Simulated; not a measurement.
CeIr$_{2}$ in the program, settings compared

Launch command:

```bash
dft run input.yaml --threads 1 --pin off --max-ram 2560MiB --backend cpu --events-out ev --progress --plain --runs-dir out
```

The input file (plane waves):

```yaml
crystal:
  lattice:
    - [0.0, 3.942228, 3.942228]
    - [3.942228, 0.0, 3.942228]
    - [3.942228, 3.942228, 0.0]
  atoms:
    - { symbol: Ir, position: [0.625, 0.625, 0.625] }
    - { symbol: Ir, position: [0.125, 0.625, 0.625] }
    - { symbol: Ir, position: [0.625, 0.625, 0.125] }
    - { symbol: Ir, position: [0.625, 0.125, 0.625] }
    - { symbol: Ce, position: [0.0, 0.0, 0.0] }
    - { symbol: Ce, position: [0.25, 0.25, 0.25] }
  symmetry: { tolerance: 0.0003 }
kpoints:
  mp_grid: { grid: [4, 4, 4], shift: [0, 0, 0] }
magnetization:
  spin_polarized: false
scf:
  occupations: { method: fermi_dirac, width: 0.1346 }
hamiltonian:
  pseudopotentials: { kind: paw }
  xc: r2scan
basis:
  ecutwfc: 500
output:
  forces: true
  stress: true
  eigenvalues: true
relax:
  max_steps: 40
  cell: {}
```

Origin of the cell: a known structure type with other elements, at an estimated volume, so it need not be a known compound.

Output of this run (shortened):

```
band count auto-derived: 65 (N_el = 92.0; filled up to band 46; 56 by the electrons, moments and atoms)
Pseudopotentials: kind: paw
Pseudopotential: Ir, paw, valence charge 17, recommended cutoff 500 eV (meta_gga), Ir.paw
Pseudopotential: Ce, paw, valence charge 12, recommended cutoff 500 eV (meta_gga), Ce.paw
Functional definition: r2SCAN
  exchange = r2scan_x(k0 = k0, k1 = k1, a1 = a1)
  correlation = r2scan_c
this run first makes a single point of its starting geometry, whose open f shells choose their order, for its own SCFs to start from. `scf.lower_state_search: off` leaves that single point out
Crystal: 6 atoms, lattice volume = 122.534 Å³
Basis set: ecut = 500 eV, 3119 PW (Γ), exchange–correlation on 180×180×180 points (64 copies of the dense FFT grid, shifted against one another)
Bands: 65, of which v1, the nominal top of the filled ones, is band 46 counted from 1 (45 counted from 0)
[… 9 lines left out …]
Initial density: superposition of atomic densities (chi_scale 0.1, normalization cell, long waves kept (reshape's long-wave potential 0.00 eV rms))
Functional: x = r2scan, c = r2scan; τ floored in thin density (d = 2e-4 eV/Å³)
SCF iter   1: F=—  HF=-60984.125325 eV  Δρ=1.38e-1  dr2=1.46e1  dr2_τ=3.54e-1
SCF iter   2: F=—  HF=-60979.880159 eV  Δρ=6.61e-2  dr2=2.46e0  dr2_τ=7.56e-1
SCF iter   3: F=—  HF=-60978.646264 eV  Δρ=2.50e-2  dr2=3.22e-1  dr2_τ=1.72e-1
SCF iter   4: F=—  HF=-60979.519530 eV  Δρ=5.92e-3  dr2=3.18e-2  dr2_τ=3.42e-3
SCF iter   5: F=—  HF=-60979.035010 eV  Δρ=3.57e-3  dr2=2.26e-2  dr2_τ=2.69e-4
[… 3 lines left out …]
SCF iter   9: F=—  HF=-60978.667405 eV  Δρ=1.42e-4  dr2=4.68e-5  dr2_τ=6.21e-6
SCF iter  10: F=—  HF=-60978.667283 eV  Δρ=7.39e-5  dr2=7.29e-6  dr2_τ=2.04e-6
SCF iter  11: F=—  HF=-60978.667260 eV  Δρ=2.81e-5  dr2=8.81e-7  dr2_τ=7.36e-8
SCF iter  12: F=—  HF=-60978.667257 eV  Δρ=7.89e-6  dr2=9.88e-8  dr2_τ=2.54e-9
SCF iter  13: F=-60978.667257 eV  HF=-60978.667257 eV  Δρ=3.93e-6  dr2=1.93e-8  dr2_τ=1.11e-10
relax step   1: F+E_penalty+E_count = -60978.667257 eV  Δ(F+E_penalty+E_count) = +0.000e0 eV  max|allowed force component| = 3.084e-17 eV/Å  Δτ_max = 0.0000 Å  P = -17.846 GPa  Ω = 122.534 Å³ […]
relax step   2: F+E_penalty+E_count = -60979.401113 eV  Δ(F+E_penalty+E_count) = -7.339e-1 eV  max|allowed force component| = 1.927e-16 eV/Å  Δτ_max = 0.0000 Å  P = +8.039 GPa  Ω = 105.472 Å³ […]
relax step   3: F+E_penalty+E_count = -60979.487900 eV  Δ(F+E_penalty+E_count) = -8.679e-2 eV  max|allowed force component| = 2.421e-16 eV/Å  Δτ_max = 0.0000 Å  P = -1.637 GPa  Ω = 110.238 Å³ […]
relax step   4: F+E_penalty+E_count = -60979.492915 eV  Δ(F+E_penalty+E_count) = -5.015e-3 eV  max|allowed force component| = 2.313e-16 eV/Å  Δτ_max = 0.0000 Å  P = -0.108 GPa  Ω = 109.402 Å³ […]
relax step   5: F+E_penalty+E_count = -60979.492964 eV  Δ(F+E_penalty+E_count) = -4.891e-5 eV  max|allowed force component| = 2.174e-16 eV/Å  Δτ_max = 0.0000 Å  P = -0.001 GPa  Ω = 109.345 Å³ […]
relax step   6: F+E_penalty+E_count = -60979.488038 eV  Δ(F+E_penalty+E_count) = +4.926e-3 eV  max|allowed force component| = 2.082e-16 eV/Å  Δτ_max = 0.0000 Å  P = -0.036 GPa  Ω = 109.345 Å³  stress off target by 3.57e-2 GPa […]
SCF 7 converged in 8 iterations: F = -60979.488038 eV  dr2 = 5.28e-12
basis re-selected at this cell: Δ(F+E_penalty+E_count) = +4.926e-3 eV, ΔP = -0.035 GPa vs the last step (what re-selecting the basis moved, of the pressure what is left beyond the Pulay corre […]
SCF converged after 8 iterations
Free energy (F): -60979.488038 eV
Harris-Foulkes:  -60979.488038 eV  (|F-HF|=7.28e-12)
Internal energy: -60978.975064 eV  (E = F + TS)
E sigma→0 (E₀):  -60979.231551 eV
Entropy (-TS):   -0.512974 eV (-85.496 meV/atom)
Fermi energy:    20.882512 eV
--- Per-component energies (eV) ---
  E_band       = -537.890393
  E_kinetic    = 3250.138658
  E_local      = -6614.721937  (includes V_loc(G=0)·N_el)
  E_nonlocal   = 197.982504
  E_hartree    = 2639.596362
  E_xc         = -1467.553588
  E_vxc        = -1900.747556  (∫ρ·V_xc dr)
  E_paw        = -47986.965398  (= ΣΔE_a)
  E_vpaw       = -863.461000  (= ΣTr[D̂ρ^β])
  E_aug_tail   = -0.000065  (compensation charges beyond the density's cutoff)
  E_vtau       = 113.726199  (kinetic-family band-sum trace: ∫τ·v_τ [+ j·A + Jᵃ·Aᵃ] dr)
  E_ewald      = -10996.348779
  E_core_change = -1.102821  (= ΣΔE_core)
  E_smearing   = -0.512974  (= −TS)
  Σ components = -60979.488038   (vs F -60979.488038, Δ=0.00e0)
--- Forces (eV/Å), atoms counted from 1 ---
  atom   1  Ir    -0.000000     0.000000    -0.000000
  atom   2  Ir    -0.000000    -0.000000     0.000000
  atom   3  Ir    -0.000000     0.000000     0.000000
  atom   4  Ir    -0.000000    -0.000000     0.000000
  atom   5  Ce    -0.000000    -0.000000    -0.000000
  atom   6  Ce    -0.000000     0.000000     0.000000
  max |Σ_I F_I| component: 3.70e-17 eV/Å
--- Stress (GPa, compression-positive) ---
       -0.035740       0.000000       0.000000
        0.000000      -0.035740       0.000000
        0.000000       0.000000      -0.035740
  P = ⅓ Tr σ = -0.0357 GPa (-0.357 kbar)
--- Relaxed structure (5 steps of the walk, 5 accepted, 1 SCFs on fresh bases) ---
  F+E_penalty+E_count = -60979.488038 eV   max|allowed force component| = 2.082e-16 eV/Å   (the final SCF, on the basis selected at the relaxed cell)
  cell:  # Å, volume = 109.3446 Å³
    - [0.0, 3.795385, 3.795385]
    - [3.795385, 0.0, 3.795385]
    - [3.795385, 3.795385, 0.0]
  atoms:
    - { symbol: Ir, position: [0.625000, 0.625000, 0.625000] }
    - { symbol: Ir, position: [0.125, 0.625000, 0.625000] }
    - { symbol: Ir, position: [0.625000, 0.625000, 0.125] }
    - { symbol: Ir, position: [0.625000, 0.125, 0.625000] }
    - { symbol: Ce, position: [0.0, 0.0, 0.0] }
    - { symbol: Ce, position: [0.250000, 0.250000, 0.250000] }
```

The same input was run again with these changes:

1. `scf.occupations.method` fermi_dirac → cold; `scf.occupations.width` 0.1346 → 0.001
2. `relax.f_tol` default → 0.02; `relax.max_displacement` default → 0.1
3. `magnetization` { spin_polarized: false } → { spin_polarized: true, spin_orbit: true }; `hamiltonian.pseudopotentials` { kind: paw } → { kind: nc }; `scf.max_iter` default → 75; typed moments: none

```
 run            end  SCF iterations  volume (Å³/atom)  max force component (eV/Å)  moment (μB)  ΔE(σ→0) (meV/atom)
base      converged              55             18.22                       0.000            –                   0
   1      converged              84             18.14                       0.000            –               -2.16
   2      converged              55             18.22                       0.000            –                0.00
   3  input refused               0                 –                           –            –                   –
```

Energies are compared only where functional, datasets, charge and starting cell are the same.

Caveats of the base run: f shells without a U or exact exchange are poorly placed; no spin polarisation, so a magnetic state may lie lower; no spin-orbit coupling, though heavy elements are present; the k mesh is coarse if the cell is a metal; the relaxation held the start's symmetry, so the end may be a saddle point.

The base run ran for 51 s of wall time on 1 CPU thread(s) of a shared host, from the program's own first density.
